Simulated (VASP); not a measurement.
# Ni: Hubbard U by linear response

Ni, Fm-3m (no. 225), 8 atoms in the cell. PBE, linear-response Hubbard U; PAW potentials Ni (PBE set).

Shifted element: Ni; Shifted shell (l): 2; Cell repeated: 2 × 2 × 2; Shifts (eV): -0.2, 0.2; Shifts on single spins too: yes.

## Input

INCAR.step1:
```
SYSTEM = Ni
PREC     = Accurate       ! precision mode
ENCUT    = 450            ! plane-wave cutoff, eV
EDIFF    = 1E-7           ! SCF threshold, eV
NELM     = 200            ! most SCF steps
ALGO     = Normal         ! electronic algorithm
ISMEAR   = 1              ! smearing method
SIGMA    = 0.1            ! smearing width, eV
LREAL    = .False.        ! projectors in reciprocal space
LASPH    = .True.         ! aspherical terms in the spheres
LMAXMIX  = 4              ! l up to which the mixer works
LORBIT   = 11             ! projections on sites
LWAVE    = .True.         ! write WAVECAR
LCHARG   = .True.         ! write CHGCAR
GGA      = PE             ! functional
ISPIN    = 2              ! spin polarisation
MAGMOM   = 1.5 1.5 1.5 1.5 1.5 1.5 1.5 1.5 ! initial moments
AMIX     = 0.2          
BMIX     = 1E-4         
AMIX_MAG = 0.8          
BMIX_MAG = 1E-4          
```

INCAR.step2, as INCAR.step1 but for:
```
- LWAVE = .True.
- LCHARG = .True.
+ LWAVE = .False.
+ LCHARG = .False.
+ LDAU = .True.
+ LDAUTYPE = 3
+ LDAUL = 2 -1
+ LDAUU = -0.2 0
+ LDAUJ = -0.2 0
+ LDAUPRINT = 1
+ ISTART = 1
+ ICHARG = 11
```

INCAR.step3, as INCAR.step2 but for:
```
- ICHARG = 11
+ ICHARG = 1
```

INCAR.step4, as INCAR.step3 but for:
```
- LDAUU = -0.2 0
- LDAUJ = -0.2 0
- ICHARG = 1
+ LDAUU = 0.2 0
+ LDAUJ = 0.2 0
+ ICHARG = 11
```

INCAR.step5, as INCAR.step4 but for:
```
- ICHARG = 11
+ ICHARG = 1
```

INCAR.step6, as INCAR.step5 but for:
```
- LDAUU = 0.2 0
- LDAUJ = 0.2 0
- ICHARG = 1
+ LDAUU = -0.2 0
+ LDAUJ = 0 0
+ ICHARG = 11
```

INCAR.step7, as INCAR.step6 but for:
```
- ICHARG = 11
+ ICHARG = 1
```

INCAR.step8, as INCAR.step7 but for:
```
- LDAUU = -0.2 0
- ICHARG = 1
+ LDAUU = 0.2 0
+ ICHARG = 11
```

INCAR.step9, as INCAR.step8 but for:
```
- ICHARG = 11
+ ICHARG = 1
```

INCAR.step10, as INCAR.step9 but for:
```
- LDAUU = 0.2 0
- LDAUJ = 0 0
- ICHARG = 1
+ LDAUU = 0 0
+ LDAUJ = -0.2 0
+ ICHARG = 11
```

INCAR.step11, as INCAR.step10 but for:
```
- ICHARG = 11
+ ICHARG = 1
```

INCAR.step12, as INCAR.step11 but for:
```
- LDAUJ = -0.2 0
- ICHARG = 1
+ LDAUJ = 0.2 0
+ ICHARG = 11
```

INCAR.step13, as INCAR.step12 but for:
```
- ICHARG = 11
+ ICHARG = 1
```

KPOINTS:
```
k-points
0
Gamma
  7 7 7
```

POSCAR:
```
Ni
1.0
    0.0000000000      3.4751458660      3.4751458660
    3.4751458660      0.0000000000      3.4751458660
    3.4751458660      3.4751458660      0.0000000000
Ni Ni
1 7
Direct
    0.0000000000      0.0000000000      0.0000000000
    0.0000000000      0.0000000000      0.5000000000
    0.0000000000      0.5000000000      0.0000000000
    0.0000000000      0.5000000000      0.5000000000
    0.5000000000      0.0000000000      0.0000000000
    0.5000000000      0.0000000000      0.5000000000
    0.5000000000      0.5000000000      0.0000000000
    0.5000000000      0.5000000000      0.5000000000
```

Commands (each step's output is kept before the next begins):
```
cat potpaw_PBE.64/Ni/POTCAR potpaw_PBE.64/Ni/POTCAR > POTCAR
cp INCAR.step1 INCAR
mpirun -np 8 vasp_std > vasp.out
cp CHGCAR CHGCAR.0
cp WAVECAR WAVECAR.0
cp INCAR.step2 INCAR
mpirun -np 8 vasp_std > vasp.out
cp CHGCAR.0 CHGCAR
cp WAVECAR.0 WAVECAR
cp INCAR.step3 INCAR
mpirun -np 8 vasp_std > vasp.out
cp CHGCAR.0 CHGCAR
cp WAVECAR.0 WAVECAR
cp INCAR.step4 INCAR
mpirun -np 8 vasp_std > vasp.out
cp CHGCAR.0 CHGCAR
cp WAVECAR.0 WAVECAR
cp INCAR.step5 INCAR
mpirun -np 8 vasp_std > vasp.out
cp CHGCAR.0 CHGCAR
cp WAVECAR.0 WAVECAR
cp INCAR.step6 INCAR
mpirun -np 8 vasp_std > vasp.out
cp CHGCAR.0 CHGCAR
cp WAVECAR.0 WAVECAR
cp INCAR.step7 INCAR
mpirun -np 8 vasp_std > vasp.out
cp CHGCAR.0 CHGCAR
cp WAVECAR.0 WAVECAR
cp INCAR.step8 INCAR
mpirun -np 8 vasp_std > vasp.out
cp CHGCAR.0 CHGCAR
cp WAVECAR.0 WAVECAR
cp INCAR.step9 INCAR
mpirun -np 8 vasp_std > vasp.out
cp CHGCAR.0 CHGCAR
cp WAVECAR.0 WAVECAR
cp INCAR.step10 INCAR
mpirun -np 8 vasp_std > vasp.out
cp CHGCAR.0 CHGCAR
cp WAVECAR.0 WAVECAR
cp INCAR.step11 INCAR
mpirun -np 8 vasp_std > vasp.out
cp CHGCAR.0 CHGCAR
cp WAVECAR.0 WAVECAR
cp INCAR.step12 INCAR
mpirun -np 8 vasp_std > vasp.out
cp CHGCAR.0 CHGCAR
cp WAVECAR.0 WAVECAR
cp INCAR.step13 INCAR
mpirun -np 8 vasp_std > vasp.out
```

## Result

- U (eV): 5.4
- U from spin-resolved response (eV): 5.4
- J from spin-resolved response (eV): 0.6
- Bare response (electrons/eV): 0.912
- Relaxed response (electrons/eV): 0.155

Electrons in the shifted shell, density kept fixed:

| Shift (eV) | Electrons |
|---|---|
| -0.20 | 8.142 |
| 0.00 | 8.334 |
| 0.20 | 8.507 |

Electrons in the shifted shell, density relaxed:

| Shift (eV) | Electrons |
|---|---|
| -0.20 | 8.303 |
| 0.00 | 8.334 |
| 0.20 | 8.365 |

Limits: The slopes are limited by the printed digits (0.001 electrons) and by how far each density was converged; images of the shifted atom lie 4.9 Å apart, and larger cells weren't run; one step of the last printed digit moves U by about 0.1 eV.

VASP 6.6.1 took 204 s on 8 cores (Intel Xeon 6975P-C (Granite Rapids)), a shared host.
